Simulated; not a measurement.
An input:

```yaml
crystal:
  lattice:
    - [3.9097603248, 0.0, 0.0]
    - [-1.9548801624, 3.385951764, 0.0]
    - [0.0, 0.0, 6.2321017268]
  atoms:
    - { symbol: Er, position: [0.3333333333, 0.6666666667, 0.25], spin: 2.326 }
    - { symbol: Er, position: [0.6666666667, 0.3333333333, 0.75], spin: 2.326 }
hamiltonian:
  xc: revpbe
  pseudopotentials:
    kind: paw
    paw:
      Er: "pseudopotentials/Er.paw"
basis:
  ecutwfc: 420
  fft_grid_basis: typed
kpoints:
  mp_grid: { grid: [13, 13, 7], shift: [0, 0, 0] }
magnetization:
  spin_polarized: true
scf:
  occupations: { method: fermi_dirac, width: 0.05 }
output:
  stress: true
```

Output

```
Warning: where this run starts from atoms, the 4f shell of Er (site 0, from 0) starts with a moment of 2.52 μB, by Hund's first rule and in the place of the 2.33 μB that the deck gives it, the electrons of either spin spread evenly over its orbitals. The first iterations hold it so, then one of them chooses the order of the orbitals in the run's own bands; that SCF has its whole band count from the start. From atoms the spins of two such shells start parallel, and a state with them opposed can lie lower; the other sense is tried behind the close alone, where the run goes by scf.lower_state_search: standard or full and nothing bars that. To start from spheres of the given moment, with no order chosen, type scf.initial_density.shell_occupations: []
Warning: where this run starts from atoms, the 4f shell of Er (site 1, from 0) starts with a moment of 2.52 μB, by Hund's first rule and in the place of the 2.33 μB that the deck gives it, the electrons of either spin spread evenly over its orbitals. The first iterations hold it so, then one of them chooses the order of the orbitals in the run's own bands; that SCF has its whole band count from the start. From atoms the spins of two such shells start parallel, and a state with them opposed can lie lower; the other sense is tried behind the close alone, where the run goes by scf.lower_state_search: standard or full and nothing bars that. To start from spheres of the given moment, with no order chosen, type scf.initial_density.shell_occupations: []
Engine: dft, x86_64-unknown-linux-gnu
Pseudopotentials: kind: paw
Pseudopotential: Er, paw, valence charge 22, recommended cutoff 420 eV (normal) 
Functional definition: revPBE
  parameter kappa = 1.245
  parameter beta = 0.06672455060314922
  exchange = pbe_x(kappa = kappa, mu = beta*pi^2/3)
  correlation = pbe_c(beta = beta)
Crystal: 2 atoms, lattice volume = 82.502 Å³
Basis set: ecut = 420 eV, 1641 PW (Γ)
Bands: 30, of which v1, the nominal top of the filled ones, is band 22 counted from 1 (21 counted from 0)
Symmetry: 24 space group operations
Space group: P63/mmc (ITA 194), of the structure as read, at distance tolerance 4.4e-5 Å
Magnetic group: BNS 194.263 (UNI 1493), of the structure as read, at distance tolerance 4.4e-5 Å
k-points: 84 of 1183
Non-local potential: Er, projectors of the file, l = 0: 3, l = 1: 2, l = 2: 2, l = 3: 3
PAW form: soft (Blöchl's): semilocal exchange-correlation on the pseudo side does not see the compensation charge
PAW frozen core: Er, regenerated for the run's functional, and the local potential with it (the file was generated under x = pbe(κ = 0.804, μ = 0.2195149727645171), c = pbe(β = 0.06672455060314922))
PAW one-centre angular grid: Er, 590 points (default); XC on 64 Gauss nodes
Initial density: superposition of atomic densities (chi_scale 0.1, normalization cell)
Initial wavefunctions: pseudopotential atomic-orbital guess
Functional: x = revpbe(κ = 1.245, μ = 0.2195149727645171), c = pbe(β = 0.06672455060314922)
SCF iter   1: F=—  HF=-24190.291270 eV  |F-HF|=—  |Δ(HF+E_count)|=         —  Δρ=6.04e-3 (↑6.04e-3 ↓4.58e-3)  dr2=1.08e-1  dr2_m=3.44e-3  M=4.878 μB ∫|m|=4.937 μB  β_m=0.30  ethr=3.10e-3  ⟨swp⟩=5.3  Hψ=19052  notcnv=0  defer=13
spin=Collinear: Kerker preconditioning applied to the charge; magnetization (m = ρ↑ − ρ↓) channel mixes plain (no charge-response kernel on spin).
SCF iter   2: F=—  HF=-24190.356600 eV  |F-HF|=—  |Δ(HF+E_count)|=   6.53e-2  Δρ=4.73e-3 (↑4.73e-3 ↓3.49e-3)  dr2=6.30e-2  dr2_m=3.06e-3  M=4.819 μB ∫|m|=4.921 μB  β_m=0.65  ethr=2.45e-4  ⟨swp⟩=2.5  Hψ=10869  notcnv=0  defer=53
SCF iter   3: F=—  HF=-24190.187589 eV  |F-HF|=—  |Δ(HF+E_count)|=   1.69e-1  Δρ=2.62e-3 (↑2.62e-3 ↓2.59e-3)  dr2=7.69e-3  dr2_m=3.93e-3  M=4.595 μB ∫|m|=4.915 μB  β_m=0.65  ethr=1.43e-4  ⟨swp⟩=3.0  Hψ=10462  notcnv=0  defer=60
SCF iter   4: F=—  HF=-24190.404778 eV  |F-HF|=—  |Δ(HF+E_count)|=         —  Δρ=1.89e-2 (↑1.72e-3 ↓1.89e-2)  dr2=4.52e-2  dr2_m=6.65e-2  M=4.754 μB ∫|m|=4.909 μB  β_m=0.65  ethr=1.75e-5  ⟨swp⟩=2.5  Hψ=12099  notcnv=0  defer=51
...
SCF iter  30: F=—  HF=-24191.056549 eV  |F-HF|=—  |Δ(HF+E_count)|=   4.47e-6  Δρ=9.63e-6 (↑3.20e-6 ↓9.63e-6)  dr2=1.13e-7  dr2_m=1.32e-8  M=4.191 μB ∫|m|=5.328 μB  β_m=0.25  ethr=1.03e-10  ⟨swp⟩=3.3  Hψ=51838  notcnv=0  defer=86
SCF iter  31: F=—  HF=-24191.056551 eV  |F-HF|=—  |Δ(HF+E_count)|=   3.00e-6  Δρ=7.12e-6 (↑3.83e-6 ↓7.12e-6)  dr2=5.60e-8  dr2_m=9.67e-9  M=4.190 μB ∫|m|=5.328 μB  β_m=0.58  ethr=1.03e-10  ⟨swp⟩=3.7  Hψ=54400  notcnv=0  defer=86
SCF iter  32: F=—  HF=-24191.056555 eV  |F-HF|=—  |Δ(HF+E_count)|=   3.55e-6  Δρ=5.52e-6 (↑2.49e-6 ↓5.52e-6)  dr2=2.71e-8  dr2_m=7.13e-9  M=4.190 μB ∫|m|=5.328 μB  β_m=0.89  ethr=1.03e-10  ⟨swp⟩=4.5  Hψ=63056  notcnv=0  defer=86
SCF iter  33: F=—  HF=-24191.056555 eV  |F-HF|=—  |Δ(HF+E_count)|=   3.28e-7  Δρ=3.97e-6 (↑1.23e-6 ↓3.97e-6)  dr2=1.31e-8  dr2_m=3.24e-9  M=4.190 μB ∫|m|=5.328 μB  β_m=0.94  ethr=6.17e-11  ⟨swp⟩=3.3  Hψ=48392  notcnv=0  defer=86
SCF iter  34: F=—  HF=-24191.056555 eV  |F-HF|=—  |Δ(HF+E_count)|=   5.08e-8  Δρ=2.67e-6 (↑1.16e-6 ↓2.67e-6)  dr2=4.84e-9  dr2_m=1.04e-9  M=4.190 μB ∫|m|=5.328 μB  β_m=0.97  ethr=2.97e-11  ⟨swp⟩=3.2  Hψ=47691  notcnv=0  defer=86
SCF iter  35: F=-24191.056555 eV  HF=-24191.056555 eV  |F-HF|=3.71e-9  |Δ(HF+E_count)|=   4.49e-9  Δρ=3.83e-6 (↑5.86e-7 ↓3.83e-6)  dr2=3.41e-9  dr2_m=3.05e-9  M=4.190 μB ∫|m|=5.328 μB  ethr=1.10e-11  ⟨swp⟩=3.6  Hψ=81739  notcnv=0
SCF 2 converged in 35 iterations: F = -24191.056555 eV  dr2 = 3.41e-9
SCF converged after 35 iterations
Magnetization: 4.1899 μB (24.0949 up, 19.9051 down)
Absolute magnetization: 5.3111 μB (∫|ρ↑−ρ↓|, with the PAW one-centre terms)
Spin contamination: 0.6151 ħ² per cell (⟨S²⟩ above its minimum at these occupations)
Per-site moments (μB) at R_I (Å): [(2.2567250598968194, 1.5871969564732233), (2.25672505989682, 1.5871969564732233)]
Free energy (F): -24191.056555 eV
Harris-Foulkes:  -24191.056555 eV  (|F-HF|=3.71e-9)
Internal energy: -24190.925864 eV  (E = F + TS)
E sigma→0 (E₀):  -24190.991210 eV
Entropy (-TS):   -0.130691 eV (-65.346 meV/atom)
Fermi energy:    9.164299 eV
--- Per-component energies (eV) ---
  E_band       = -125.470249
  E_kinetic    = 740.144589
  E_local      = -10101.434948  (includes V_loc(G=0)·N_el)
  E_nonlocal   = 1363.737414
  E_hartree    = 4302.903117
  E_xc         = -384.337842
  E_vxc        = -446.992772  (∫ρ·V_xc dr)
  E_paw        = -14286.651753  (= ΣΔE_a)
  E_vpaw       = -286.729457  (= ΣTr[D̂ρ^β])
  E_aug_tail   = 0.000002  (compensation charges beyond the density's cutoff)
  E_ewald      = -5825.077518
  E_core_change = -0.208927  (= ΣΔE_core)
  E_smearing   = -0.130691  (= −TS)
  E_closure    = 0.000000  (closes the sum)
  Σ components = -24191.056555   (vs F -24191.056555, Δ=0.00e0)
--- Stress (GPa, compression-positive) ---
       -2.321887      -0.010502       0.002757
       -0.010502      -2.309761       0.001592
        0.002756       0.001591      -1.805739
  P = ⅓ Tr σ = -2.1458 GPa (-21.458 kbar)
--- Band table (eV; the first three rows and the last of 644) ---
  k-point 0 ↑: bands = ["-40.6471", "-40.6345", "-14.8364", "-14.6791", "-14.6723", "-14.6459", "-14.6416", "-14.5771", "4.6090", "6.1745", "6.1831", "6.2489", "6.2494", "6.3504", "6.3905", "6.9671", "6.9707", "7.0524", "7.0548", "7.0740", "7.0822", "7.1019", "7.1096", "7.6790", "9.6021", "11.4741", "11.4827", "11.6708", "11.9952", "12.0066"]
  k-point 1 ↑: bands = ["-40.6465", "-40.6351", "-14.8247", "-14.6772", "-14.6702", "-14.6492", "-14.6435", "-14.5883", "4.7174", "6.1741", "6.1837", "6.2475", "6.2504", "6.3523", "6.3883", "6.9640", "6.9731", "7.0498", "7.0579", "7.0748", "7.0816", "7.1027", "7.1104", "7.4321", "9.7172", "11.4208", "11.4293", "11.5555", "11.9038", "11.9146"]
  k-point 2 ↑: bands = ["-40.6447", "-40.6369", "-14.7918", "-14.6721", "-14.6643", "-14.6618", "-14.6487", "-14.6162", "5.0343", "6.1734", "6.1848", "6.2459", "6.2509", "6.3577", "6.3823", "6.8485", "6.9610", "6.9758", "7.0476", "7.0609", "7.0771", "7.0810", "7.1041", "7.1117", "10.0001", "11.2437", "11.3576", "11.3662", "11.7010", "11.7109"]
  k-point 321 ↓: bands = ["-39.5948", "-39.5938", "-14.1705", "-14.1497", "-14.0107", "-13.9947", "-13.9730", "-13.9509", "7.7398", "7.9357", "8.0979", "8.1045", "8.1230", "8.1502", "8.2023", "8.2278", "8.2402", "8.2483", "9.0775", "9.1056", "9.2398", "9.2901", "9.3032", "9.3088", "9.4475", "9.5023", "10.3698", "10.6002", "12.0891", "12.6543"]
```

With an open f shell the SCF can settle in more than one state.

Run time: the revPBE equation of state behind this (2 atoms in its input) took 2.2 min of wall time on 4 threads (processor not recorded). The program was a development build.
